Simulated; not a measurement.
# K2Se (Fm-3m): how far a G0W0 gap depends on its settings

How well converged is a G0W0 gap of K2Se built on the antifluorite prototype?

Code: the unnamed code. G0W0, plane waves. (Simulation; spin polarisation is off.)

## Step 1: The system as given

The cell was relaxed beforehand with r2SCAN.

It is cubic, Fm-3m (No. 225); conventional cell a = 7.681 Å, 37.76 Å³ an atom. Se has 8 K at 3.33 Å; K has 4 Se at 3.33 Å.

As a file:

Space group Fm-3m (No. 225). a = 7.681 Å, b = 7.681 Å, c = 7.681 Å, α = 90.00°, β = 90.00°, γ = 90.00°
| atom | site | symmetry | x | y | z |
| --- | --- | --- | --- | --- | --- |
| Se | 4a | m-3m | 0.0000 | 0.0000 | 0.0000 |
| K | 8c | -43m | 0.2500 | 0.7500 | 0.7500 |

## Step 2: From HSE06, 90 empty bands, 60 eV

File input.yaml:

```yaml
crystal:
  lattice:
    - [0.0, 3.8404986271, 3.8404986271]
    - [3.8404986271, 0.0, 3.8404986271]
    - [3.8404986271, 3.8404986271, 0.0]
  atoms:
    - { symbol: Se, position: [0.0, 0.0, 0.0] }
    - { symbol: K, position: [0.25, 0.25, 0.25] }
    - { symbol: K, position: [0.75, 0.75, 0.75] }
kpoints:
  mp_grid: { grid: [2, 2, 2] }
hamiltonian:
  xc: hse06
scf:
  occupations: { method: fixed }
gw:
  n_empty_bands: 90
  ecut_chi: 60
  qp_bands: [v1, c1]
  qp_kpoints: band_edges
  screening: { model: contour_deformation }
```

Launch:

```
$ dft run input.yaml --threads 4 --pin off --max-ram 3686MiB --backend cpu --events-out ev --progress --plain --runs-dir out
```

The program printed:

```text
Warning: RAYON_NUM_THREADS=4 ignored (pool sized by the plan → 4); use --threads N
exact exchange: scf.exx.singularity resolves to wigner_seitz, which cuts the screened interaction at the faces of the exchange supercell's Wigner-Seitz cell, so that each pair interacts once, at the shortest of its separations (the periodic images that this leaves out come, for a point-like exchange hole, to about 0.006 eV on a filled level). The cut falls within the interaction's reach, and what an exchange supercell this small leaves in the energy, the band gaps and, where it is computed, the pressure is not bounded here. The exchange supercell (the smallest cell that an SCF of this deck is solved on times the 2×2×2 mesh of the exchange sum) has its nearest image at L = 10.86 Å, 2.26 times the interaction's range 1/ω = 4.81 Å. A denser mesh of the exchange sum (kpoints.mp_grid; where a k-mesh is refused, the cell repeated along its short axes), shrinks what is left. The k-mesh (kpoints.mp_grid) can leave an error of its own, as it does under a semilocal functional: two runs of this structure under PBE, one on that k-mesh and one on a denser one or on the cell repeated (per cell), show about how large it is in the energy; in a metal the hybrid's can be larger than they show. Converge the k-mesh under the hybrid itself. See scf.exx.q_mesh
Engine: dft, aarch64-unknown-linux-gnu
Pseudopotentials: kind: paw
Pseudopotential: Se, paw, valence charge 16, recommended cutoff 420 eV (normal), Se.paw
Pseudopotential: K, paw, valence charge 9, recommended cutoff 420 eV (normal), K.paw
Functional definition: HSE06
  parameter a = 0.25
  parameter omega = 0.11/bohr
  exchange = pbe_x - a*pbe_x_sr(omega) + a*exact_x_sr(omega)
  correlation = pbe_c
davidson cushion auto → on  (no smearing: the cushion is to keep the highest requested band from converging to the state above it; pin scf.eigensolver.cushion to override)
Crystal: 3 atoms, lattice volume = 113.290 Å³
Basis set: ecut = 420 eV, 2229 PW (Γ)
Bands: 21, of which v1, the nominal top of the filled ones, is band 17 counted from 1 (16 counted from 0)
Symmetry: 48 space group operations
Space group: Fm-3m (ITA 225), of the structure as read, at distance tolerance 4.8e-5 Å
k-points: 3 of 8
Non-local potential: Se, projectors of the file, l = 0: 2, l = 1: 2, l = 2: 3, l = 3: 1
Non-local potential: K, projectors of the file, l = 0: 3, l = 1: 2, l = 2: 2
PAW form: soft (Blöchl's): semilocal exchange-correlation on the pseudo side does not see the compensation charge
PAW frozen core: Se, regenerated for the run's functional, and the local potential with it (the file was generated under x = pbe(κ = 0.804, μ = 0.2195149727645171), c = pbe(β = 0.06672455060314922))
PAW frozen core: K, regenerated for the run's functional, and the local potential with it (the file was generated under x = pbe(κ = 0.804, μ = 0.2195149727645171), c = pbe(β = 0.06672455060314922))
PAW one-centre angular grid: Se, 590 points (default); XC on 64 Gauss nodes
PAW one-centre angular grid: K, 110 points (default); XC on 64 Gauss nodes
Initial density: superposition of atomic densities (neutral atoms: chi_scale 0, normalization atom), corrected by the library's trained network
Initial wavefunctions: pseudopotential atomic-orbital guess
Functional: x = pbe(κ = 0.804, μ = 0.2195149727645171), c = pbe(β = 0.06672455060314922), warm-up for x = pbe(κ = 0.804, μ = 0.2195149727645171) + 0.25 (exact − pbe) at short range (hse, ω = 0.20786987370883472 Å⁻¹), c = pbe(β = 0.06672455060314922); HSE06 as pw.x's `hse` composes it (authors' and Libxc's form: `xc: wpbeh`)
SCF iter   1: F=—  HF=-8547.868893 eV  |F-HF|=—  |Δ(HF+E_count)|=         —  Δρ=1.72e-3  dr2=8.80e-3  ethr=1.77e-3  ⟨swp⟩=16.0  Hψ=318  notcnv=0
preconditioner: auto → none  [insulator: Δε(μ)=2.164 eV  Ē_g=13.924 eV  n_scr=14 (ndim 8)  ℏωp=15.6 eV  f_vac=0.194]
iter 2 solved again at ethr=1.39e-6 eV; its pass at ethr=2.59e-5 eV (dr2=4.71e-4 eV) is discarded
SCF iter   2: F=—  HF=-8547.867522 eV  |F-HF|=—  |Δ(HF+E_count)|=   1.37e-3  Δρ=6.12e-4  dr2=4.68e-4  ethr=1.39e-6  ⟨swp⟩=4.3  Hψ=365  notcnv=0  defer=3
SCF iter   3: F=-8547.867528 eV  HF=-8547.867476 eV  |F-HF|=5.23e-5  |Δ(HF+E_count)|=   4.67e-5  Δρ=2.10e-4  dr2=7.00e-5  ethr=1.38e-6  ⟨swp⟩=4.3  Hψ=187  notcnv=0  defer=1
SCF 1 stopped early in 3 iterations: F = -8547.867528 eV  dr2 = 7.00e-5
Initial density: handed on by an earlier stage of this run
Initial wavefunctions: those handed on with the density
Functional: x = pbe(κ = 0.804, μ = 0.2195149727645171) + 0.25 (exact − pbe) at short range (hse, ω = 0.20786987370883472 Å⁻¹), c = pbe(β = 0.06672455060314922); HSE06 as pw.x's `hse` composes it (authors' and Libxc's form: `xc: wpbeh`)
Exchange kernel: α = 0.2500, screened, ω = 0.2079 Å⁻¹, Wigner–Seitz truncation, v(0) = 902.9969 eV·Å³, q-mesh 2×2×2, nearest image of the exchange supercell L = 10.86 Å, pair-density grid 20×20×20, without the augmentation charges, whose exchange is taken in its separable form by FFT convolution over the k-point mesh (sized by the pseudopotential files, 30×30×30 at the most), smooth part of the exact exchange by density-matrix convolution
Frozen-core exchange: fock
SCF iter   1: F=—  HF=-8551.324141 eV  |F-HF|=—  |Δ(HF+E_count)|=         —  Δρ=2.34e-3  dr2=1.04e-2  ethr=2.06e-6  ⟨swp⟩=9.0  Hψ=333  notcnv=0
preconditioner: auto → none  [insulator: Δε(μ)=3.042 eV  Ē_g=15.665 eV  n_scr=14 (ndim 8)  ℏωp=15.6 eV  f_vac=0.199]
SCF iter   2: F=—  HF=-8551.317647 eV  |F-HF|=—  |Δ(HF+E_count)|=   6.49e-3  Δρ=1.56e-3  dr2=2.56e-3  ethr=2.06e-6  ⟨swp⟩=5.0  Hψ=249  notcnv=0
SCF iter   3: F=—  HF=-8551.317319 eV  |F-HF|=—  |Δ(HF+E_count)|=   3.28e-4  Δρ=5.89e-4  dr2=5.31e-4  ethr=2.06e-6  ⟨swp⟩=3.0  Hψ=164  notcnv=0
SCF iter   4: F=—  HF=-8551.321866 eV  |F-HF|=—  |Δ(HF+E_count)|=   4.55e-3  Δρ=3.68e-4  dr2=1.22e-4  ethr=6.74e-7  ⟨swp⟩=5.3  Hψ=239  notcnv=0
SCF iter   5: F=—  HF=-8551.321826 eV  |F-HF|=—  |Δ(HF+E_count)|=   4.03e-5  Δρ=1.15e-4  dr2=1.25e-5  ethr=3.50e-7  ⟨swp⟩=3.0  Hψ=171  notcnv=0
SCF iter   6: F=-8551.321821 eV  HF=-8551.321821 eV  |F-HF|=1.53e-7  |Δ(HF+E_count)|=   4.58e-6  Δρ=1.59e-5  dr2=4.39e-6  ethr=2.72e-8  ⟨swp⟩=4.0  Hψ=180  notcnv=0
SCF 2 stopped early in 6 iterations: F = -8551.321821 eV  dr2 = 4.39e-6
hybrid outer 1: dexx = +5.154e-3 eV, tail = 4.69e-5 eV
Exchange kernel: α = 0.2500, screened, ω = 0.2079 Å⁻¹, Wigner–Seitz truncation, v(0) = 902.9969 eV·Å³, q-mesh 2×2×2, nearest image of the exchange supercell L = 10.86 Å, pair-density grid 20×20×20, without the augmentation charges, whose exchange is taken in its separable form by FFT convolution over the k-point mesh (sized by the pseudopotential files, 30×30×30 at the most), smooth part of the exact exchange by density-matrix convolution
Frozen-core exchange: fock
SCF iter   1: F=—  HF=-8551.322061 eV  |F-HF|=—  |Δ(HF+E_count)|=         —  Δρ=5.00e-5  dr2=1.15e-6  ethr=6.90e-7  ⟨swp⟩=4.0  Hψ=159  notcnv=0
preconditioner: auto → none  [insulator: Δε(μ)=3.017 eV  Ē_g=15.678 eV  n_scr=14 (ndim 8)  ℏωp=15.6 eV  f_vac=0.214]
iter 2 solved again at ethr=1.73e-10 eV; its pass at ethr=2.91e-9 eV (dr2=5.89e-8 eV) is discarded
SCF iter   2: F=—  HF=-8551.322061 eV  |F-HF|=—  |Δ(HF+E_count)|=   5.37e-7  Δρ=1.01e-5  dr2=1.42e-7  ethr=1.73e-10  ⟨swp⟩=3.0  Hψ=365  notcnv=0
SCF iter   3: F=-8551.322063 eV  HF=-8551.322063 eV  |F-HF|=9.75e-9  |Δ(HF+E_count)|=   1.13e-6  Δρ=6.34e-6  dr2=2.65e-8  ethr=1.73e-10  ⟨swp⟩=5.3  Hψ=233  notcnv=0
SCF 3 converged in 3 iterations: F = -8551.322063 eV  dr2 = 2.65e-8
hybrid outer 2: dexx = +1.387e-6 eV, tail = 7.02e-8 eV, Δε = 2.49e-3 eV (about 1.37e-4 eV left of the loop's levels)
NSCF: frozen V_eff on 3 k-points
Exchange-term sweep: 0 of 3 (spin, k) points
Exchange-term sweep: 1 of 3 (spin, k) points
Exchange-term sweep: 2 of 3 (spin, k) points
Exchange-term sweep: 3 of 3 (spin, k) points
G₀W₀ screening: q 1/3
G₀W₀ screening: q 2/3
G₀W₀ screening: q 3/3
G₀W₀ self-energy: k 1/3
G₀W₀ self-energy: k 2/3
G₀W₀ self-energy: k 3/3
NSCF: frozen V_eff on 1 k-points
NSCF: frozen V_eff on 1 k-points
hybrid SCF converged: 2 outer / 9 inner (+3 warm-up), last move |dexx| = 1.39e-6 eV, tail = 7.02e-8 eV
Stability not checked: this state was not tested for a lower state beside it, because the functional holds exact exchange (a hybrid, or Hartree-Fock), whose exchange loop this test does not read (fock_operator; see scf.lower_state_search)
Free energy (F): -8551.322063 eV
Frozen-core exchange: fock
Harris-Foulkes:  -8551.322063 eV  (|F-HF|=9.75e-9)
Internal energy: -8551.322063 eV  (E = F + TS)
E sigma→0 (E₀):  -8551.322063 eV
Fermi energy:    2.231445 eV
--- Per-component energies (eV) ---
  E_band       = -724.004031
  E_kinetic    = 628.007428
  E_local      = -4287.701030  (includes V_loc(G=0)·N_el)
  E_nonlocal   = -571.325926
  E_hartree    = 1928.270273
  E_xc         = -300.711358
  E_vxc        = -341.449198  (∫ρ·V_xc dr)
  E_exx        = -116.405437  (= α·E_x^exact, valence–valence)
  E_paw        = -3435.230702  (= ΣΔE_a)
  E_vpaw       = 224.731634  (= ΣTr[D̂ρ^β])
  E_aug_tail   = -0.000591  (compensation charges beyond the density's cutoff)
  E_ewald      = -2394.871485
  E_core_change = -1.353235  (= ΣΔE_core)
  E_smearing   = -0.000000  (= −TS)
  E_closure    = -0.000000  (closes the sum)
  Σ components = -8551.322063   (vs F -8551.322063, Δ=0.00e0)
--- Band table (eV) ---
  k-point 0: bands = ["-46.0327", "-46.0327", "-46.0327", "-46.0312", "-46.0312", "-29.5652", "-29.5093", "-11.7849", "-11.7849", "-11.7849", "-11.6062", "-11.6062", "-11.6062", "-8.6356", "2.1057", "2.1057", "2.1057", "5.2486", "8.6509"]
  k-point 1: bands = ["-46.0327", "-46.0327", "-46.0326", "-46.0312", "-46.0312", "-29.5366", "-29.5365", "-11.7953", "-11.7163", "-11.7075", "-11.7075", "-11.6962", "-11.6962", "-8.4538", "1.5662", "2.2043", "2.2043", "7.6946", "7.8567"]
  k-point 2: bands = ["-46.0327", "-46.0327", "-46.0326", "-46.0312", "-46.0311", "-29.5455", "-29.5270", "-11.9601", "-11.8356", "-11.8356", "-11.5779", "-11.5779", "-11.5551", "-8.4078", "1.4654", "2.2314", "2.2314", "6.4428", "8.2058"]
  guard bands above this table: 2 of the run's 21 bands. The solve was not asked for them (output.publish_guard_bands: true or output.eigenvalues: true publishes all)
--- G₀W₀: contour deformation, 6 samples at zero and on the imaginary axis and 1 off it, 8 q-points, 90 empty bands' worth ---
  eigenvalues of the whole cell's RPA ε∞ on this k-mesh (on a slab, of 1 + 4πα/V) = 3.0158, 3.0158, 3.0158; static W/v taken at q = 0 is 0.331592
  bands read: the sum over 107 bands ends inside a degenerate multiplet in 1 slot, whose members it reads at an even weight; the widest, k=0: bands 107 to 109 (counted from 1) at 1/3 each
  gw.qp_kpoints: band_edges: 3 of 3 stored k-points solved, in 1 pass; an edge of the gap read off the rows below is read off those points alone
    ik  band        ε_KS         Σx   Σc(E_QP)       V_xc       Z   E_QP_lin       E_QP  E_QP is
     0    17      2.1057   -16.0510     2.0314   -13.4595  0.7792     1.5386     1.5456  root
     0    18      5.2486    -3.4552    -2.8793    -6.6093  0.8230     5.5249     5.5235  root
     1    17      2.2043   -16.3598     2.0450   -13.7657  0.7794     1.6485     1.6552  root
     1    18      7.6946    -3.9420    -3.1443    -7.5313  0.8164     8.1437     8.1396  root
     2    17      2.2314   -16.4956     2.0489   -13.8905  0.7799     1.6684     1.6753  root
     2    18      6.4428    -2.4636    -2.7844    -5.4700  0.8214     6.6657     6.6647  root
```

It took 24 s on 4 threads of Arm Neoverse N1, shared host; peak memory 0.57 GiB.

On its 2×2×2 mesh the gap goes from 3.02 eV (HSE06) to 3.85 eV, a shift of +0.83 eV, with 90 empty bands and a screening cutoff of 60 eV. The renormalisation factors Z of the two edge bands lie between 0.78 and 0.82.

## Step 3: From LDA, 60 empty bands, 80 eV

input.yaml: that of step 2 with these lines changed.

```diff
@@ -12,3 +12,3 @@
 hamiltonian:
-  xc: hse06
+  xc: lda
 scf:
@@ -16,4 +16,4 @@
 gw:
-  n_empty_bands: 90
-  ecut_chi: 60
+  n_empty_bands: 60
+  ecut_chi: 80
   qp_bands: [v1, c1]
```

Launch:

```
$ dft run input.yaml --threads 4 --pin off --max-ram 3686MiB --backend cpu --events-out ev --progress --plain --runs-dir out
```

The program printed:

```text
Warning: RAYON_NUM_THREADS=4 ignored (pool sized by the plan → 4); use --threads N
Engine: dft, aarch64-unknown-linux-gnu
Pseudopotentials: kind: paw
Pseudopotential: Se, paw, valence charge 16, recommended cutoff 420 eV (normal), Se.paw
Pseudopotential: K, paw, valence charge 9, recommended cutoff 420 eV (normal), K.paw
Functional definition: SPW92
  exchange = slater_x
  correlation = pw_c
Crystal: 3 atoms, lattice volume = 113.290 Å³
Basis set: ecut = 420 eV, 2229 PW (Γ)
Bands: 21, of which v1, the nominal top of the filled ones, is band 17 counted from 1 (16 counted from 0)
Symmetry: 48 space group operations
Space group: Fm-3m (ITA 225), of the structure as read, at distance tolerance 4.8e-5 Å
k-points: 3 of 8
Non-local potential: Se, projectors of the file, l = 0: 2, l = 1: 2, l = 2: 3, l = 3: 1
Non-local potential: K, projectors of the file, l = 0: 3, l = 1: 2, l = 2: 2
PAW form: soft (Blöchl's): semilocal exchange-correlation on the pseudo side does not see the compensation charge
PAW frozen core: Se, regenerated for the run's functional, and the local potential with it (the file was generated under x = pbe(κ = 0.804, μ = 0.2195149727645171), c = pbe(β = 0.06672455060314922))
PAW frozen core: K, regenerated for the run's functional, and the local potential with it (the file was generated under x = pbe(κ = 0.804, μ = 0.2195149727645171), c = pbe(β = 0.06672455060314922))
PAW one-centre angular grid: Se, 590 points (default); XC on 64 Gauss nodes
PAW one-centre angular grid: K, 110 points (default); XC on 64 Gauss nodes
Initial density: superposition of atomic densities (neutral atoms: chi_scale 0, normalization atom), corrected by the library's trained network
Initial wavefunctions: pseudopotential atomic-orbital guess
Functional: x = slater, c = lda
SCF iter   1: F=—  HF=-8379.014568 eV  |F-HF|=—  |Δ(HF+E_count)|=         —  Δρ=4.73e-3  dr2=1.37e-2  ethr=1.77e-3  ⟨swp⟩=4.7  Hψ=249  notcnv=0  defer=5
preconditioner: auto → none  [insulator: Δε(μ)=1.860 eV  Ē_g=13.601 eV  n_scr=14 (ndim 8)  ℏωp=15.6 eV  f_vac=0.194  ε∞_Penn≈2.3]
SCF iter   2: F=—  HF=-8379.009209 eV  |F-HF|=—  |Δ(HF+E_count)|=   5.36e-3  Δρ=2.05e-3  dr2=2.27e-3  ethr=4.04e-5  ⟨swp⟩=2.7  Hψ=122  notcnv=0  defer=5
SCF iter   3: F=—  HF=-8379.008626 eV  |F-HF|=—  |Δ(HF+E_count)|=   5.83e-4  Δρ=1.00e-3  dr2=4.40e-4  ethr=6.69e-6  ⟨swp⟩=2.3  Hψ=89  notcnv=0  defer=5
SCF iter   4: F=—  HF=-8379.008491 eV  |F-HF|=—  |Δ(HF+E_count)|=   1.35e-4  Δρ=1.24e-4  dr2=9.01e-6  ethr=1.29e-6  ⟨swp⟩=2.0  Hψ=75  notcnv=0  defer=3
SCF iter   5: F=—  HF=-8379.008489 eV  |F-HF|=—  |Δ(HF+E_count)|=   1.41e-6  Δρ=1.78e-5  dr2=2.04e-7  ethr=2.65e-8  ⟨swp⟩=2.3  Hψ=102  notcnv=0  defer=1
SCF iter   6: F=-8379.008489 eV  HF=-8379.008489 eV  |F-HF|=5.65e-9  |Δ(HF+E_count)|=   9.14e-9  Δρ=3.19e-6  dr2=5.76e-9  ethr=2.94e-10  ⟨swp⟩=4.7  Hψ=203  notcnv=0
SCF 1 converged in 6 iterations: F = -8379.008489 eV  dr2 = 5.76e-9
NSCF: frozen V_eff on 3 k-points
G₀W₀ screening: q 1/3
G₀W₀ screening: q 2/3
G₀W₀ screening: q 3/3
G₀W₀ self-energy: k 1/3
G₀W₀ self-energy: k 2/3
G₀W₀ self-energy: k 3/3
NSCF: frozen V_eff on 1 k-points
NSCF: frozen V_eff on 1 k-points
SCF converged after 6 iterations
Free energy (F): -8379.008489 eV
Harris-Foulkes:  -8379.008489 eV  (|F-HF|=5.65e-9)
Internal energy: -8379.008489 eV  (E = F + TS)
E sigma→0 (E₀):  -8379.008489 eV
Fermi energy:    2.584636 eV
--- Per-component energies (eV) ---
  E_band       = -653.229288
  E_kinetic    = 627.421689
  E_local      = -4298.227279  (includes V_loc(G=0)·N_el)
  E_nonlocal   = -558.782352
  E_hartree    = 1924.888708
  E_xc         = -369.941488
  E_vxc        = -426.106335  (∫ρ·V_xc dr)
  E_paw        = -3312.228046  (= ΣΔE_a)
  E_vpaw       = 152.687720  (= ΣTr[D̂ρ^β])
  E_aug_tail   = -0.000599  (compensation charges beyond the density's cutoff)
  E_ewald      = -2394.871485
  E_core_change = 2.732362  (= ΣΔE_core)
  E_smearing   = -0.000000  (= −TS)
  E_closure    = 0.000000  (closes the sum)
  Σ components = -8379.008489   (vs F -8379.008489, Δ=0.00e0)
--- Band table (eV) ---
  k-point 0: bands = ["-42.4171", "-42.4171", "-42.4171", "-42.4155", "-42.4155", "-26.5079", "-26.4501", "-10.2832", "-10.2832", "-10.2832", "-10.0958", "-10.0958", "-10.0958", "-7.4801", "2.4429", "2.4429", "2.4429", "4.4142", "7.6664", "7.6664", "9.6688"]
  k-point 1: bands = ["-42.4171", "-42.4171", "-42.4171", "-42.4155", "-42.4155", "-26.4783", "-26.4783", "-10.2831", "-10.2093", "-10.1996", "-10.1996", "-10.1911", "-10.1911", "-7.3106", "1.8712", "2.5509", "2.5509", "6.7818", "7.0423", "7.8766", "7.8766"]
  k-point 2: bands = ["-42.4171", "-42.4171", "-42.4171", "-42.4155", "-42.4155", "-26.4876", "-26.4684", "-10.4519", "-10.3307", "-10.3307", "-10.0669", "-10.0669", "-10.0430", "-7.2696", "1.7666", "2.5846", "2.5846", "5.7019", "7.2493", "8.7062", "8.8636"]
--- G₀W₀: contour deformation, 6 samples at zero and on the imaginary axis and 1 off it, 8 q-points, 60 empty bands' worth ---
  eigenvalues of the whole cell's RPA ε∞ on this k-mesh (on a slab, of 1 + 4πα/V) = 4.6536, 4.6536, 4.6536; static W/v taken at q = 0 is 0.214888
  bands read: the sum over 77 bands ends inside a degenerate multiplet in 1 slot, whose members it reads at an even weight; the widest, k=0: bands 76 to 78 (counted from 1) at 2/3 each
  gw.qp_kpoints: band_edges: 3 of 3 stored k-points solved, in 1 pass; an edge of the gap read off the rows below is read off those points alone
    ik  band        ε_KS         Σx   Σc(E_QP)       V_xc       Z   E_QP_lin       E_QP  E_QP is
     0    17      2.4429   -15.9576     2.4906   -12.9842  0.7165     1.9490     1.9600  root
     0    18      4.4142    -3.7084    -3.2472    -7.6258  0.7641     5.1057     5.0844  root
     1    17      2.5509   -16.3360     2.5142   -13.3413  0.7167     2.0594     2.0703  root
     1    18      6.7818    -4.1694    -3.5749    -8.6069  0.7575     7.6853     7.6443  root
     2    17      2.5846   -16.5002     2.5206   -13.4821  0.7171     2.0755     2.0872  root
     2    18      5.7019    -2.6929    -3.1980    -6.4709  0.7616     6.2982     6.2819  root
```

Run time: 2.5 s. Hardware: 4 threads of Arm Neoverse N1, shared host; peak memory 0.34 GiB.

On its 2×2×2 mesh the gap goes from 1.83 eV (LDA) to 3.00 eV, a shift of +1.17 eV, with 60 empty bands and a screening cutoff of 80 eV. The renormalisation factors Z of the two edge bands lie between 0.72 and 0.76.

(Continued in part 2 of 2.)
